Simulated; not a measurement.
The calculation used DFT PBE, scalar-relativistic, plane waves, PAW. All cells share a 420 eV cutoff and Γ-centred k meshes spaced about 0.3 Å⁻¹ or finer (0.25 for metals, 2π included). No spin polarisation.

This relaxed Lu3AlAs4 cell comes from a structure search over trial cells.

```
Lu Al As
1.0
     3.97641    0.00000    0.00000
     0.00000    3.97641    0.00000
     0.00000    0.00000   11.29728
Lu Al As
3 1 4
Direct
  0.50000 0.50000 0.75153
  0.00000 0.00000 0.50000
  0.50000 0.50000 0.24847
  0.00000 0.00000 0.00000
  0.00000 0.00000 0.24232
  0.50000 0.50000 0.00000
  0.00000 0.00000 0.75768
  0.50000 0.50000 0.50000
```

Wave vectors count in units of this cell's reciprocal vectors.

Question: Does it survive phonon and random-displacement tests?

Answer: No. The phonons at Γ go imaginary, to 90i cm⁻¹ at q = (0.00, 0.00, 0.00). (Phonon run: 8×8×4 k mesh, Gaussian smearing of 0.10 eV.) With atoms moved at random and symmetry off, it falls by 5 meV/atom into Pmm2 (No. 25). Conventional cell: a = 4.000 Å, b = 11.185 Å, c = 4.032 Å. Lu on a site of symmetry m has 6 As at 2.78–2.84 Å; Lu on a site of symmetry mm2 is surrounded by 6 As at 2.84–2.93 Å; Al has 2 As at 2.54 Å, 2 As at 2.72 Å and 2 As at 3.18 Å; As on a site of symmetry m has 1 Al at 2.72 Å and 5 Lu at 2.84–2.93 Å; 2 more sites not described.

```cif
data_structure
_symmetry_space_group_name_H-M 'Pmm2'
_symmetry_Int_Tables_number 25
_cell_length_a 4.0004
_cell_length_b 11.1851
_cell_length_c 4.0316
_cell_angle_alpha 90.000
_cell_angle_beta 90.000
_cell_angle_gamma 90.000
_cell_volume 180.39
loop_
_atom_site_label
_atom_site_type_symbol
_atom_site_symmetry_multiplicity
_atom_site_Wyckoff_symbol
_atom_site_fract_x
_atom_site_fract_y
_atom_site_fract_z
_atom_site_occupancy
Lu1 Lu 2 h 0.50000 0.74814 0.47696 1
Lu2 Lu 1 a 0.00000 0.00000 0.98662 1
Al1 Al 1 b 0.00000 0.50000 0.11453 1
As1 As 2 g 0.00000 0.26162 0.97752 1
As2 As 1 d 0.50000 0.50000 0.50284 1
As3 As 1 c 0.50000 0.00000 0.48706 1
```

Phonons of metals hang on the k mesh and the smearing.

Wall times, where recorded: PBE cell relaxation (2 runs, 8 atoms), 3.8 to 5.8 min each on 1 to 4 threads; PBE phonon run, 15 min on 3 threads. They ran on Arm Neoverse V1. Launch command of the longest: `dft run input.yaml --threads 3 --pin off --max-ram 7680MiB --backend cpu --events-out ev --progress --plain --runs-dir out`. Each time covers all that its run computed. The hosts were shared, and the program was a development build.
